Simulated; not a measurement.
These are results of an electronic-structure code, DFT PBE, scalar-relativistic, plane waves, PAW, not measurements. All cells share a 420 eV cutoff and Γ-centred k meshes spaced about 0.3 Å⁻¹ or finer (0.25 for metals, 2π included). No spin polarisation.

This relaxed B5P cell comes from a structure search over trial cells.

```
B P
1.0
     4.27935    0.00000    0.00000
     0.00000    4.27935    0.00000
     0.00000    0.00000    4.41582
B P
5 1
Cartesian
  2.1397 2.1397 0.9241
  2.1397 0.8326 2.0092
  0.8326 2.1397 2.0092
  2.1397 3.4468 2.0092
  3.4468 2.1397 2.0092
  2.1397 2.1397 3.4475
```

Task: Does it survive phonon and random-displacement tests?

Result: As far as tested, yes. The phonons on a 2×2×2 q mesh of the computed 6-atom cell show no imaginary mode. After random moves of the atoms it relaxes back. The optical modes at Γ run from 237 to 1258 cm⁻¹ without the long-range field that lifts LO modes in polar insulators. Around B on a site of symmetry 4mm lie 4 B at 1.70 Å and 1 P at 1.89 Å; B on a site of symmetry m has 2 B at 1.67–1.70 Å, 2 B at 1.85 Å and 1 P at 1.94 Å; P has 5 B at 1.89–1.94 Å.

Wall time of the runs, where recorded: PBE cell relaxation (6 atoms), 38 s on one thread; PBE phonon run, 5.2 min on 3 threads. They ran on Intel Xeon at 2.5 GHz (Skylake/Cascade Lake). The times give a sense of scale, and aren't a controlled comparison. The hosts were shared with other jobs. The program was a development build.
